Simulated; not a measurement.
**Energy ranking of HfTi2Ge3 structures**

Method: DFT PBE, scalar-relativistic, plane waves, PAW. Settings: cutoff 420 eV, Γ-centred meshes spaced at most about 0.3 Å⁻¹, and about 0.25 Å⁻¹ or finer for metals (2π included), Gaussian smearing. No spin polarisation.

Energies over the elements count from the elements' standard structures at the same level, with no fitted energy shifts.

These are static total energies at zero pressure. The comparison covers the computed candidates alone. The k mesh leaves some 4 meV/atom of noise in the energy of each metallic cell. These runs have no spin–orbit coupling, which can matter for Hf.

Invented guesses were relaxed alike, and ends that match in structure were merged. ΔE counts from the first row. Coordination counts Ge atoms around Hf and Ti (those within 1.25 times the shortest such distance or 1.15 times the sum of covalent radii; a plus sign parts nearer from farther groups). The ends were matched against large subsets of the Crystallography Open Database and the Materials Project, so a missing match doesn't prove that a structure is unreported.

| # | reached from | type and space group | atoms | Å³/atom | coordination | ΔE (meV/atom) | gap on mesh (eV) | in databases |
| --- | --- | --- | --- | --- | --- | --- | --- | --- |
| 1 | a cell proposed by chemical analogy | Cmcm (No. 63) | 12 | 17.0 | Hf 5+2, Ti 7 | 0 | 0.00 | no match |
| 2 | a cell proposed by chemical analogy | Cmcm (No. 63) | 12 | 17.0 | Hf 7, Ti 5+2 | 5 | 0.00 | no match |
| 3 | Ba2H3I type (P-3m1) | P-3m1 (No. 164) | 6 | 18.4 | Hf 6, Ti 6 | 83 | 0.00 | no match |
| 4 | Hf2GaSb3 type (P-4m2) | P-4m2 (No. 115) | 6 | 17.5 | Hf 4+4, Ti 5 | 84 | 0.00 | no match |
| 5 | a cell proposed by chemical analogy | Immm (No. 71) | 6 | 18.4 | Hf 6, Ti 6 | 92 | 0.00 | no match |

The first two are tied within the noise. The first: Space group Cmcm (No. 63), orthorhombic, a = 11.034 Å, b = 9.807 Å, c = 3.771 Å. Hf is surrounded by 5 Ge at 2.66–2.74 Å, 2 Ge at 3.01 Å, 2 Hf at 3.33 Å and 4 Ti at 3.39 Å; Ti is surrounded by 5 Ge at 2.60–2.66 Å, 2 Ge at 2.88–2.90 Å, 4 Ti at 3.33–3.43 Å and 2 Hf at 3.39 Å; around Ge on a site of symmetry m2m lie 2 Ge at 2.56 Å, 1 Hf at 2.66 Å, 4 Ti at 2.66 Å and 2 Ti at 2.88 Å; around Ge on a site of symmetry m lie 3 Ti at 2.60–2.62 Å, 2 Ge at 2.65 Å, 2 Hf at 2.74 Å, 1 Ti at 2.90 Å and 1 Hf at 3.01 Å. Its energy over the elements is −0.59 eV/atom. A negative formation energy is needed for stability but isn't enough: competing phases decide. An observed structure of this formula, if there is one, may be missing.

```cif
data_structure
_symmetry_space_group_name_H-M 'P 1'
_symmetry_Int_Tables_number 1
_cell_length_a 7.3812
_cell_length_b 7.3812
_cell_length_c 3.7709
_cell_angle_alpha 90.000
_cell_angle_beta 90.000
_cell_angle_gamma 83.258
_cell_volume 204.03
loop_
_atom_site_label
_atom_site_type_symbol
_atom_site_fract_x
_atom_site_fract_y
_atom_site_fract_z
_atom_site_occupancy
Hf1 Hf 0.14017 0.85983 0.25000 1
Hf2 Hf 0.85983 0.14017 0.75000 1
Ti1 Ti 0.47612 0.19575 0.25000 1
Ti2 Ti 0.19575 0.47612 0.75000 1
Ti3 Ti 0.52388 0.80425 0.75000 1
Ti4 Ti 0.80425 0.52388 0.25000 1
Ge1 Ge 0.41151 0.58849 0.25000 1
Ge2 Ge 0.58849 0.41151 0.75000 1
Ge3 Ge 0.27021 0.08086 0.75000 1
Ge4 Ge 0.08086 0.27021 0.25000 1
Ge5 Ge 0.72979 0.91914 0.25000 1
Ge6 Ge 0.91914 0.72979 0.75000 1
```

The second: Space group Cmcm (No. 63), orthorhombic, a = 3.696 Å, b = 9.817 Å, c = 11.272 Å. Hf is surrounded by 5 Ge at 2.66–2.73 Å, 2 Ge at 2.91 Å and 6 Ti at 3.33–3.38 Å; around Ti lie 5 Ge at 2.60–2.67 Å, 2 Ge at 2.96 Å, 3 Ti at 3.31–3.48 Å and 3 Hf at 3.33–3.38 Å; Ge on a site of symmetry m has 2 Ge at 2.59–2.64 Å, 3 Ti at 2.60–2.63 Å, 2 Hf at 2.73 Å and 2 Ti at 2.96 Å; Ge on a site of symmetry m2m is surrounded by 2 Ge at 2.64 Å, 1 Hf at 2.66 Å, 4 Ti at 2.67 Å and 2 Hf at 2.91 Å. Counting Ge atoms around Hf and Ti, the first has Hf 5+2, Ti 7 and the second has Hf 7, Ti 5+2. The first and the second both hold Ge–Ge chains. Cells relaxed within their symmetry can be saddle points.

```xyz
12
Lattice="1.8482 -4.9083 0.0000 1.8482 4.9083 0.0000 0.0000 0.0000 11.2719" Properties=species:S:1:pos:R:3 pbc="T T T"
Hf    1.8482    3.4790    2.8180
Hf    1.8482   -3.4790    8.4540
Ti    1.8482    3.5639   10.3055
Ti    1.8482   -3.5639    0.9664
Ti    1.8482   -3.5639    4.6696
Ti    1.8482    3.5639    6.6024
Ge    1.8482   -0.9623    4.7712
Ge    1.8482    0.9623    6.5007
Ge    1.8482    0.9623   10.4072
Ge    1.8482   -0.9623    0.8648
Ge    1.8482    0.8200    2.8180
Ge    1.8482   -0.8200    8.4540
```
